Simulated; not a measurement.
# Dielectric response of ZnO (10-10) films, part 2 of 7

How well do thin wurtzite ZnO (10-10) films screen a perpendicular field?

Plane-wave DFT, PBE, built-in PAW (the session's first sound run).

So far, ionisation energy, upper face (eV): step 2 (relaxation, 12 atoms, units 3) 5.80.

### 3. The relaxed film, single point, 12 atoms, units 3

The film was relaxed beforehand; a single point on the relaxed positions gives its levels and potential.

Contents of input.yaml:

```yaml
crystal:
  lattice:
    - [3.25, 0.0, 0.0]
    - [0.0, 5.21, 0.0]
    - [0.0, 0.0, 24.567359312]
  atoms:
    - { symbol: Zn, position: [0.0, 0.0308939366, 0.3780523845] }
    - { symbol: O, position: [0.0, 0.3799204796, 0.3619699911] }
    - { symbol: Zn, position: [0.5, 0.4945528507, 0.3964346098] }
    - { symbol: O, position: [0.5, 0.8738506438, 0.4045838472] }
    - { symbol: Zn, position: [0.5, -0.0068808937, 0.4847596598] }
    - { symbol: O, position: [0.5, 0.3736629822, 0.4779997182] }
    - { symbol: Zn, position: [0.0, 0.4931191061, 0.5152403402] }
    - { symbol: O, position: [0.0, 0.8736629822, 0.5220002814] }
    - { symbol: Zn, position: [0.0, -0.0054471492, 0.6035653903] }
    - { symbol: O, position: [0.0, 0.3738506442, 0.5954161528] }
    - { symbol: Zn, position: [0.5, 0.530893937, 0.6219476157] }
    - { symbol: O, position: [0.5, 0.8799204805, 0.638030009] }
kpoints:
  mp_grid: { grid: [8, 6, 1] }
hamiltonian:
  xc: pbe
scf:
  occupations: { method: fixed }
  convergence: { dr2_threshold: 1.0e-09 }
efield:
  axis: 3
  dipole_correction: true
  ramp_position: 0.97
  ramp_width: 0.06
output:
  eigenvalues: true
  write_potential: true
  write_density: true
  volumetric_format: npy
```

Run with:

```bash
$ dft run input.yaml --threads 16 --pin off --max-ram 32768MiB --backend cpu --events-out ev --progress --plain --runs-dir out
```

Numbers of over 12 decimals in the logs are rounded to 6 here.

Log:

```text
[...]
Crystal: 12 atoms, lattice volume = 415.987 Å³
Basis set: ecut = 420 eV, 8177 PW (Γ)
Bands: 66, of which v1, the nominal top of the filled ones, is band 54 counted from 1 (53 counted from 0)
Symmetry: 2 space group operations
k-points: 20 of 48 (time reversal used)
[...]
SCF iter   1: F=—  HF=-23319.182327 eV  |F-HF|=—  |Δ(HF+E_count)|=         —  Δρ=1.42e-3  dr2=9.86e-3  ethr=1.77e-3  p=0.000 e·Å  D=8.42e-10 V/Å  ΔV_dip=-0.00 eV  dr2_dipole=2.11e-8  V_vac-E_F(+/−)=5.65/5.65 eV  ⟨swp⟩=5.8  Hψ=5191  notcnv=0  defer=196
[...]
SCF iter   2: F=—  HF=-23319.185681 eV  |F-HF|=—  |Δ(HF+E_count)|=   3.35e-3  Δρ=6.04e-4  dr2=1.85e-3  ethr=9.13e-6  p=0.000 e·Å  D=2.06e-5 V/Å  ΔV_dip=-0.00 eV  dr2_dipole=1.21e-8  V_vac-E_F(+/−)=5.71/5.71 eV  ⟨swp⟩=3.2  Hψ=3105  notcnv=0  defer=200
density mixer auto → msr1: gapped (density of states about μ 0.11 of a free-electron gas's, 60 screened modes)
SCF iter   3: F=—  HF=-23319.185965 eV  |F-HF|=—  |Δ(HF+E_count)|=   2.84e-4  Δρ=3.90e-4  dr2=7.55e-4  ethr=1.72e-6  p=0.000 e·Å  D=4.05e-6 V/Å  ΔV_dip=-0.00 eV  dr2_dipole=4.33e-11  V_vac-E_F(+/−)=5.75/5.75 eV  ⟨swp⟩=2.0  Hψ=2213  notcnv=0  defer=200
[...]
SCF iter  11: F=-23319.186172 eV  HF=-23319.186172 eV  |F-HF|=3.17e-10  |Δ(HF+E_count)|=  4.40e-10  Δρ=1.75e-7  dr2=1.08e-10  ethr=1.00e-12  p=0.000 e·Å  D=6.23e-8 V/Å  ΔV_dip=-0.00 eV  dr2_dipole=3.51e-15  V_vac-E_F(+/−)=5.80/5.80 eV  ⟨swp⟩=17.8  Hψ=6499  notcnv=0
SCF 1 converged in 11 iterations: F = -23319.186172 eV  dr2 = 1.08e-10
[...]
SCF converged after 11 iterations
Free energy (F): -23319.186172 eV
[...]
Internal energy: -23319.186172 eV  (E = F + TS)
E sigma→0 (E₀):  -23319.186172 eV
Fermi energy:    -1.258782 eV
Dipole field:    D = 0.000000 V/Å  (p = 0.000000 e·Å, saw-weighted, corrected)
Work function:   Φ+ = 5.7961 eV   Φ− = 5.7961 eV
[...]
--- Band table (eV; the first three rows and the last of 20) ---
  k-point 0: bands = [... 50 lower, -1.7677, -1.6050, -1.3745, -1.2588, -0.2469, 0.8819, 2.3462, 3.7422, ... 8 higher]
  k-point 1: bands = [... 50 lower, -1.8000, -1.6589, -1.4479, -1.3278, 0.2043, 1.1244, 2.4346, 3.6486, ... 8 higher]
  k-point 2: bands = [... 50 lower, -1.7899, -1.6860, -1.6145, -1.5031, 1.0832, 1.7265, 2.7081, 3.1739, ... 8 higher]
  k-point 19: bands = [... 50 lower, -2.7732, -2.7732, -2.3283, -2.3283, 3.8451, 3.8451, 4.4346, 4.4346, ... 8 higher]
```

The job ended after 6.9 s (16 threads of Arm Neoverse V1, shared host; peak memory 2.3 GiB; 1.8 min of CPU time).

Numbers from this step:

| Item | Value |
| --- | --- |
| dipole along the normal | 1.61e-8 e·Å |

Running mean over 2.815 Å of the planar mean; the ramp of the sawtooth is left out. Table of electron's electrostatic potential energy less the highest filled level by z:

z (Å), electron's electrostatic potential energy less the highest filled level (eV) and a bar from the least value:
```
      3.5       5.80 ##############################
      4.0       5.80 ##############################
      4.5       5.80 ##############################
      5.0       5.80 ##############################
      5.5       5.79 ##############################
      6.0       5.78 ##############################
      6.5       5.72 ##############################
      7.0       5.39 #############################
      7.5       4.02 #########################
      8.0       1.60 #################
      8.5      -1.08 #########
      9.0      -2.94 ###
      9.5      -3.53 #
     10.0      -3.82 
     10.5      -3.96 
     11.0      -3.75 #
     11.5      -3.51 #
     12.0      -3.61 #
     12.5      -3.63 #
     13.0      -3.51 #
     13.5      -3.71 #
     14.0      -3.95 
     14.5      -3.86 
     15.0      -3.58 #
     15.5      -3.07 ###
     16.0      -1.41 ########
     16.5       1.24 ################
     17.0       3.73 ########################
     17.5       5.29 ############################
     18.0       5.70 ##############################
     18.5       5.78 ##############################
     19.0       5.79 ##############################
     19.5       5.80 ##############################
     20.0       5.80 ##############################
     20.5       5.80 ##############################
     21.0       5.80 ##############################
     21.5       5.80 ##############################
```

The gap is 1.01 eV, with the valence edge 5.80 eV and the conduction edge 4.78 eV under the upper vacuum level.

### 4. Single point, 12 atoms, units 3, field 0.05 V/Å

A sawtooth potential applies the field, turning back in the middle of the vacuum. With the dipole correction the typed value is the field outside the slab. The induced dipole is small, so the SCF threshold is tight.

Edit input.yaml of step 3 so:

```diff
@@ -24,3 +24,3 @@
   occupations: { method: fixed }
-  convergence: { dr2_threshold: 1.0e-09 }
+  convergence: { dr2_threshold: 1.0e-10 }
 efield:
@@ -30,4 +30,4 @@
   ramp_width: 0.06
+  amplitude: 0.05
 output:
-  eigenvalues: true
   write_potential: true
```

Log:

```text
[...]
Crystal: 12 atoms, lattice volume = 415.987 Å³
Basis set: ecut = 420 eV, 8177 PW (Γ)
Bands: 66, of which v1, the nominal top of the filled ones, is band 54 counted from 1 (53 counted from 0)
Symmetry: 2 space group operations
k-points: 20 of 48 (time reversal used)
[...]
SCF iter   1: F=—  HF=-23329.920225 eV  |F-HF|=—  |Δ(HF+E_count)|=         —  Δρ=8.99e-2  dr2=3.84e1  ethr=3.10e-3  p=0.039 e·Å  D=1.69e-2 V/Å  ΔV_dip=-0.42 eV  dr2_dipole=2.37e-4  V_vac-E_F(+/−)=8.52/7.82 eV  ⟨swp⟩=5.5  Hψ=4769  notcnv=0  defer=194
[...]
SCF iter  15: F=-23319.186987 eV  HF=-23319.186987 eV  |F-HF|=9.09e-11  |Δ(HF+E_count)|=  2.44e-10  Δρ=1.56e-7  dr2=4.74e-11  ethr=1.00e-12  p=0.033 e·Å  D=1.42e-2 V/Å  ΔV_dip=-0.35 eV  dr2_dipole=1.60e-14  V_vac-E_F(+/−)=6.16/5.39 eV  ⟨swp⟩=17.4  Hψ=6377  notcnv=0
SCF 1 converged in 15 iterations: F = -23319.186987 eV  dr2 = 4.74e-11
[...]
SCF converged after 15 iterations
[...]
Free energy (F): -23319.186987 eV
[...]
Internal energy: -23319.186987 eV  (E = F + TS)
E sigma→0 (E₀):  -23319.186987 eV
Fermi energy:    -1.253092 eV
Dipole field:    D = 0.014172 V/Å  (p = 0.032580 e·Å, saw-weighted, corrected)
Work function:   not extracted (applied field tilts the vacuum); planar V_es + V_field profile in the machine report
[...]
--- Band table (eV; the first three rows and the last of 20) ---
  k-point 0: bands = [... 50 lower, -1.7702, -1.6021, -1.3802, -1.2531, -0.2475, 0.8818, 2.3456, 3.7364, ... 8 higher]
  k-point 1: bands = [... 50 lower, -1.7992, -1.6560, -1.4534, -1.3223, 0.2035, 1.1244, 2.4341, 3.6470, ... 8 higher]
  k-point 2: bands = [... 50 lower, -1.7944, -1.6809, -1.6205, -1.4971, 1.0819, 1.7266, 2.7077, 3.1732, ... 8 higher]
  k-point 19: bands = [... 50 lower, -2.7807, -2.7633, -2.3604, -2.2963, 3.8194, 3.8692, 4.4191, 4.4480, ... 8 higher]
```

It took 8 s on 16 threads; peak memory 2.3 GiB; 2 min of CPU time.

This step gave:

```yaml
gap_on_the_k_mesh: 1.006 eV
dipole_along_the_normal: 0.03258 e·Å
```

The dipole is 0.0326 e·Å, and the gap on the mesh 1.006 eV.

### 5. Single point, 12 atoms, units 3, field -0.05 V/Å

Edit input.yaml of step 4 so:

```diff
@@ -30,3 +30,3 @@
   ramp_width: 0.06
-  amplitude: 0.05
+  amplitude: -0.05
 output:
```

Log:

```text
[...]
Crystal: 12 atoms, lattice volume = 415.987 Å³
Basis set: ecut = 420 eV, 8177 PW (Γ)
Bands: 66, of which v1, the nominal top of the filled ones, is band 54 counted from 1 (53 counted from 0)
Symmetry: 2 space group operations
k-points: 20 of 48 (time reversal used)
[...]
k-point 0: bands = [... 50 lower, -1.7702, -1.6021, -1.3802, -1.2531, -0.2475, 0.8818, 2.3456, 3.7364, ... 8 higher]
  k-point 1: bands = [... 50 lower, -1.7992, -1.6560, -1.4534, -1.3223, 0.2035, 1.1244, 2.4341, 3.6470, ... 8 higher]
  k-point 2: bands = [... 50 lower, -1.7944, -1.6809, -1.6205, -1.4971, 1.0819, 1.7266, 2.7077, 3.1732, ... 8 higher]
  k-point 19: bands = [... 50 lower, -2.7807, -2.7633, -2.3604, -2.2963, 3.8194, 3.8692, 4.4191, 4.4480, ... 8 higher]
[key lines of the parts left out:]
SCF converged after 15 iterations
Free energy (F): -23319.186987 eV
Fermi energy:    -1.253091 eV
Dipole field:    D = -0.014172 V/Å  (p = -0.032579 e·Å, saw-weighted, corrected)
```

Run time: 8 s. Hardware: 16 threads; peak memory 2.3 GiB.

The dipole is -0.0326 e·Å, and the gap on the mesh 1.006 eV.

### 6. Response with the atoms held, 12 atoms, units 3

This step: plane-wave DFT, PBE, built-in PAW; response to a field along the normal, atoms held.

The two fields give this film's response with the atoms held: the electronic part.

Numbers from this step:

| Item | Value |
| --- | --- |
| equivalent conductor thickness p/(ε₀AE) | 6.963 Å |
| distance between the outer atoms | 6.782 Å |
| thickness | 8.444 Å |

Local field over the applied field, running mean. From the potentials at -0.05 and 0.05 V/Å; running mean over 2.815 Å, taken twice. Table of local field over applied field by z:

| z (Å) | local field over applied field |
| --- | --- |
| 4 | 0.999 |
| 5 | 0.992 |
| 6 | 0.949 |
| 7 | 0.816 |
| 8 | 0.592 |
| 9 | 0.367 |
| 10 | 0.236 |
| 11 | 0.198 |
| 12 | 0.197 |
| 13 | 0.196 |
| 14 | 0.206 |
| 15 | 0.278 |
| 16 | 0.456 |
| 17 | 0.696 |
| 18 | 0.887 |
| 19 | 0.976 |
| 20 | 0.997 |

Electrons, planar mean, per unit field. Induced electron density against z:

| z (Å) | induced electron density (e/Å³ per V/Å) |
| --- | --- |
| 4.0 | 6.8e-7 |
| 4.5 | 2.3e-6 |
| 5.0 | 7.5e-6 |
| 5.5 | 2.4e-5 |
| 6.0 | 7.3e-5 |
| 6.5 | 2.2e-4 |
| 7.0 | 5.9e-4 |
| 7.5 | 0.00146 |
| 8.0 | 0.00296 |
| 8.5 | 0.00299 |
| 9.0 | 0.00198 |
| 9.5 | -1.8e-4 |
| 10.0 | -0.00127 |
| 10.5 | -0.00100 |
| 11.0 | 5.2e-4 |
| 11.5 | 7.2e-4 |
| 12.0 | 0.00126 |
| 12.5 | -0.00101 |
| 13.0 | -7.2e-4 |
| 13.5 | -7.1e-4 |
| 14.0 | 8.5e-4 |
| 14.5 | 0.00113 |
| 15.0 | 5.8e-4 |
| 15.5 | -0.00196 |
| 16.0 | -0.00268 |
| 16.5 | -0.00315 |
| 17.0 | -0.00164 |
| 17.5 | -6.7e-4 |
| 18.0 | -2.5e-4 |
| 18.5 | -8.6e-5 |
| 19.0 | -2.8e-5 |
| 19.5 | -8.7e-6 |
| 20.0 | -2.7e-6 |
| 20.5 | -7.9e-7 |

By hand: between -0.05 and 0.05 V/Å the dipole changes by 0.06516 e·Å, a slope of 0.6516 e·Å²/V. A perfect conductor of thickness t has p = ε₀AEt, so t = 180.95 × 0.6516 / 16.933 = 6.96 Å (e/ε₀ = 180.95 V·Å, A in Å²).

The induced dipole is that of a conductor 6.96 Å thick.

### 7. Field on, atoms free, 12 atoms, field 0.05 V/Å

This step: plane-wave DFT, PBE, built-in PAW.

Now the atoms may follow the field. A weak field makes forces of meV/Å to tens of meV/Å, so the force tolerance is set well below the usual one.

Edit input.yaml of step 5 so:

```diff
@@ -30,3 +30,6 @@
   ramp_width: 0.06
-  amplitude: -0.05
+  amplitude: 0.05
+relax:
+  f_tol: 0.0006
+  max_steps: 70
 output:
```

Log:

```text
[...]
Crystal: 12 atoms, lattice volume = 415.987 Å³
Basis set: ecut = 420 eV, 8177 PW (Γ), exchange–correlation on 48×72×360 points (8 copies of the dense FFT grid, shifted against one another)
Bands: 66, of which v1, the nominal top of the filled ones, is band 54 counted from 1 (53 counted from 0)
Symmetry: 2 space group operations
k-points: 20 of 48 (time reversal used)
[...]
SCF iter   1: F=—  HF=-23329.920397 eV  |F-HF|=—  |Δ(HF+E_count)|=         —  Δρ=8.99e-2  dr2=3.84e1  ethr=3.10e-3  p=0.039 e·Å  D=1.69e-2 V/Å  ΔV_dip=-0.42 eV  dr2_dipole=2.37e-4  V_vac-E_F(+/−)=8.52/7.82 eV  ⟨swp⟩=5.5  Hψ=4670  notcnv=0  defer=193
[...]
SCF iter  15: F=-23319.186614 eV  HF=-23319.186614 eV  |F-HF|=9.46e-11  |Δ(HF+E_count)|=  4.44e-10  Δρ=1.54e-7  dr2=4.58e-11  ethr=1.00e-12  p=0.033 e·Å  D=1.42e-2 V/Å  ΔV_dip=-0.35 eV  dr2_dipole=9.93e-15  V_vac-E_F(+/−)=6.16/5.39 eV  ⟨swp⟩=7.0  Hψ=7769  notcnv=0
SCF 1 converged in 15 iterations: F = -23319.186614 eV  dr2 = 4.58e-11
[...]
relax step   1: F+E_penalty+E_count = -23319.18661431 eV  Δ(F+E_penalty+E_count) = +0.000e0 eV  max|allowed force component| = 2.217e-2 eV/Å  Δτ_max = 0.0000 Å  (15 SCF iters, accepted)
[...]
SCF iter   9: F=-23319.186713 eV  HF=-23319.186713 eV  |F-HF|=1.64e-10  |Δ(HF+E_count)|=  1.16e-10  Δρ=6.04e-8  dr2=9.63e-12  ethr=1.00e-12  p=0.035 e·Å  D=1.53e-2 V/Å  ΔV_dip=-0.38 eV  dr2_dipole=1.96e-13  V_vac-E_F(+/−)=6.15/5.40 eV  ⟨swp⟩=6.2  Hψ=6777  notcnv=0
SCF 2 converged in 9 iterations: F = -23319.186713 eV  dr2 = 9.63e-12
[...]
relax step   2: F+E_penalty+E_count = -23319.18671260 eV  Δ(F+E_penalty+E_count) = -9.829e-5 eV  max|allowed force component| = 1.316e-2 eV/Å  Δτ_max = 0.0020 Å  (9 SCF iters, accepted)
SCF iter   1: F=—  HF=-23319.186737 eV  |F-HF|=—  |Δ(HF+E_count)|=         —  Δρ=9.87e-5  dr2=7.65e-5  ethr=4.47e-7  p=0.035 e·Å  D=1.53e-2 V/Å  ΔV_dip=-0.38 eV  dr2_dipole=3.03e-5  V_vac-E_F(+/−)=6.15/5.40 eV  ⟨swp⟩=2.2  Hψ=2769  notcnv=0  defer=200
[...]
SCF iter   9: F=-23319.186756 eV  HF=-23319.186756 eV  |F-HF|=5.09e-11  |Δ(HF+E_count)|=  1.82e-11  Δρ=6.06e-8  dr2=1.22e-11  ethr=1.00e-12  p=0.038 e·Å  D=1.66e-2 V/Å  ΔV_dip=-0.41 eV  dr2_dipole=5.16e-13  V_vac-E_F(+/−)=6.13/5.42 eV  ⟨swp⟩=6.2  Hψ=6766  notcnv=0
SCF 3 converged in 9 iterations: F = -23319.186756 eV  dr2 = 1.22e-11
relax step   3: F+E_penalty+E_count = -23319.18675565 eV  Δ(F+E_penalty+E_count) = -4.304e-5 eV  max|allowed force component| = 1.208e-3 eV/Å  Δτ_max = 0.0016 Å  (9 SCF iters, accepted)
SCF iter   1: F=—  HF=-23319.186711 eV  |F-HF|=—  |Δ(HF+E_count)|=         —  Δρ=1.06e-5  dr2=3.52e-7  ethr=9.22e-9  p=0.038 e·Å  D=1.66e-2 V/Å  ΔV_dip=-0.41 eV  dr2_dipole=5.83e-9  V_vac-E_F(+/−)=6.13/5.42 eV  ⟨swp⟩=2.0  Hψ=2720  notcnv=0  defer=138
[...]
SCF iter   6: F=-23319.186756 eV  HF=-23319.186756 eV  |F-HF|=2.91e-11  |Δ(HF+E_count)|=  1.16e-10  Δρ=9.71e-8  dr2=2.61e-11  ethr=1.00e-12  p=0.038 e·Å  D=1.66e-2 V/Å  ΔV_dip=-0.41 eV  dr2_dipole=1.73e-14  V_vac-E_F(+/−)=6.13/5.42 eV  ⟨swp⟩=6.9  Hψ=7279  notcnv=0
SCF 4 converged in 6 iterations: F = -23319.186756 eV  dr2 = 2.61e-11
relax step   4: F+E_penalty+E_count = -23319.18675594 eV  Δ(F+E_penalty+E_count) = -2.958e-7 eV  max|allowed force component| = 3.392e-4 eV/Å  Δτ_max = 0.0001 Å  (6 SCF iters, accepted)
NSCF: frozen V_eff on 20 k-points
[...]
SCF converged after 6 iterations
[...]
Free energy (F): -23319.186756 eV
[...]
Internal energy: -23319.186756 eV  (E = F + TS)
E sigma→0 (E₀):  -23319.186756 eV
Fermi energy:    -1.258064 eV
Dipole field:    D = 0.016639 V/Å  (p = 0.038252 e·Å, saw-weighted, corrected)
Work function:   not extracted (applied field tilts the vacuum); planar V_es + V_field profile in the machine report
[...]
--- Forces (eV/Å), atoms counted from 1 ---
  atom   1  Zn    -0.00000000     0.00005481    -0.00021115
  atom   2  O     -0.00000000    -0.00010694    -0.00016932
  atom   3  Zn    -0.00000000     0.00007862     0.00033743
  atom   4  O      0.00000000    -0.00008641     0.00009355
  atom   5  Zn    -0.00000000    -0.00014150    -0.00005893
  atom   6  O      0.00000000     0.00007216     0.00000158
  atom   7  Zn    -0.00000000     0.00024739    -0.00005401
  atom   8  O      0.00000000    -0.00016753    -0.00000495
  atom   9  Zn    -0.00000000    -0.00003796     0.00033924
  atom  10  O      0.00000000     0.00005209     0.00011026
  atom  11  Zn    -0.00000000    -0.00005017    -0.00020690
  atom  12  O     -0.00000000     0.00008446    -0.00017652
  max |Σ_I F_I| component: 9.81e-7 eV/Å
--- Band table (eV; the first three rows and the last of 20) ---
  k-point 0: bands = [... 50 lower, -1.7681, -1.6045, -1.3754, -1.2581, -0.2472, 0.8815, 2.3453, 3.7374, ... 8 higher]
  k-point 1: bands = [... 50 lower, -1.8000, -1.6584, -1.4488, -1.3271, 0.2040, 1.1240, 2.4337, 3.6472, ... 8 higher]
  k-point 2: bands = [... 50 lower, -1.7911, -1.6850, -1.6155, -1.5023, 1.0829, 1.7261, 2.7074, 3.1736, ... 8 higher]
  k-point 19: bands = [... 50 lower, -2.7776, -2.7688, -2.3472, -2.3093, 3.8394, 3.8501, 4.4275, 4.4410, ... 8 higher]
--- Relaxed structure (4 steps of the walk, 4 accepted, 0 SCFs on fresh bases) ---
  F+E_penalty+E_count = -23319.18675594 eV   max|allowed force component| = 3.392e-4 eV/Å
  atoms:
    - { symbol: Zn, position: [0, 0.031307, 0.378157] }
    - { symbol: O, position: [0, 0.380176, 0.361873] }
    - { symbol: Zn, position: [0.5, 0.494722, 0.396452] }
    - { symbol: O, position: [0.5, 0.874018, 0.404563] }
    - { symbol: Zn, position: [0.5, -0.0068161, 0.484803] }
    - { symbol: O, position: [0.5, 0.373716, 0.477950] }
    - { symbol: Zn, position: [0, 0.493066, 0.515284] }
    - { symbol: O, position: [0, 0.873603, 0.521949] }
    - { symbol: Zn, position: [0, -0.00561136, 0.603582] }
    - { symbol: O, position: [0, 0.373686, 0.595397] }
    - { symbol: Zn, position: [0.5, 0.530475, 0.622057] }
    - { symbol: O, position: [0.5, 0.879658, 0.637933] }
```

Run time: 19 s. Hardware: 16 threads; peak memory 2.4 GiB; 4.8 min of CPU time.

Hardly anything moved in the relaxation; the energy changed by under 0.2 meV an atom.

Numbers from this step:

```
gap on the k-mesh       : 1.011 eV
dipole along the normal : 0.03825 e·Å
```

The relaxation took 4 steps and lowered the energy by 1.4e-4 eV; the largest force on the free atoms ends at 3.4e-4 eV/Å.

The dipole is 0.0383 e·Å, and the gap on the mesh 1.011 eV.

### 8. Field on, atoms free, 12 atoms, field -0.05 V/Å

The opposite sign, again from the field-free geometry; the difference of the two cancels what relaxes without a field.

Edit input.yaml of step 7 so:

```diff
@@ -30,3 +30,3 @@
   ramp_width: 0.06
-  amplitude: 0.05
+  amplitude: -0.05
 relax:
```

Log:

```text
[...]
Crystal: 12 atoms, lattice volume = 415.987 Å³
Basis set: ecut = 420 eV, 8177 PW (Γ), exchange–correlation on 48×72×360 points (8 copies of the dense FFT grid, shifted against one another)
Bands: 66, of which v1, the nominal top of the filled ones, is band 54 counted from 1 (53 counted from 0)
Symmetry: 2 space group operations
k-points: 20 of 48 (time reversal used)
[...]
- { symbol: O, position: [0.5, 0.873686, 0.404603] }
    - { symbol: Zn, position: [0.5, -0.00693396, 0.484716] }
    - { symbol: O, position: [0.5, 0.373603, 0.478051] }
    - { symbol: Zn, position: [0, 0.493184, 0.515197] }
    - { symbol: O, position: [0, 0.873716, 0.522050] }
    - { symbol: Zn, position: [0, -0.00527807, 0.603548] }
    - { symbol: O, position: [0, 0.374018, 0.595437] }
    - { symbol: Zn, position: [0.5, 0.531307, 0.621843] }
    - { symbol: O, position: [0.5, 0.880176, 0.638127] }
[key lines of the parts left out:]
SCF converged after 6 iterations
Free energy (F): -23319.186756 eV
Fermi energy:    -1.258064 eV
Dipole field:    D = -0.016639 V/Å  (p = -0.038252 e·Å, saw-weighted, corrected)
```

Elapsed: 19 s, on 16 threads; peak memory 2.4 GiB.

No atom moved by 0.005 Å in the relaxation.

The relaxation took 4 steps and lowered the energy by 1.4e-4 eV; the largest force on the free atoms ends at 3.4e-4 eV/Å.

The dipole is -0.0383 e·Å, and the gap on the mesh 1.011 eV.

(Continued in part 3 of 7.)

[Logs are printed without paths, hosts, clocks, repeated set-up lines and the standing remarks that a program may print on its own settings, such as how far it seeks lower states.]

[Hosts, paths, dates, database ids (printed as entryN), source tags and the programs' standing remarks are cut or masked in the printed files.]

[Maps of the electrostatic potential energy from the program leave out the sawtooth potential of an applied field or a dipole correction, so their vacuum need not be flat; planar profiles and work functions include it.]
